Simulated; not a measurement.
Theory: DFT PBE, scalar-relativistic, plane waves, PAW. All cells share a 420 eV cutoff and Γ-centred k meshes spaced at most about 0.3 Å⁻¹ (about 0.25 or finer for metals, 2π included). No spin polarisation.

All energies are static (0 K, no zero-point motion).

Question: Which of these relaxed structures of ZnCd2Se3 is the lowest in energy?
A.

```xyz
6
Lattice="3.9607 0.0000 0.0000 -1.9803 3.4301 0.0000 0.0000 0.0000 9.7789" Properties=species:S:1:pos:R:3 pbc="T T T"
Zn    0.0000    0.0000    0.0000
Cd    0.0000    2.2867    6.5815
Cd    1.9803    1.1434    3.1974
Se    0.0000    0.0000    4.8895
Se    0.0000    2.2867    1.4737
Se    1.9803    1.1434    8.3052
```

B.

```xyz
6
Lattice="4.2647 0.0000 0.0000 -2.1324 3.6933 0.0000 0.0000 0.0000 10.5206" Properties=species:S:1:pos:R:3 pbc="T T T"
Zn    0.0000    0.0000    7.0215
Cd    0.0000    2.4622   10.4231
Cd    2.1324    1.2311    3.5624
Se    0.0000    2.4622    7.7469
Se    0.0000    0.0000    4.5428
Se    2.1324    1.2311    0.8953
```

Answer: B. The other, A, lies 191 meV/atom higher. Forms: B P3m1; A P-3m1. Counting Se atoms around Cd and Zn (those within 1.25 times the shortest such distance or 1.15 times the sum of covalent radii, 1.27 where that leaves under three): B has Zn 4, Cd 4; A has Zn 6, Cd 6. Both come from invented guesses. Shaken at random and relaxed again, B came back. The lowest form computed isn't among them: it has Zn and Cd ordered on zinc blende sites, space group I-4m2 (No. 119), 27.6 Å³/atom and lies 9 meV/atom below the best shown.

Cells without such a test can be saddle points. Some candidate types were left out of the draw beforehand, so a known form may be missing.
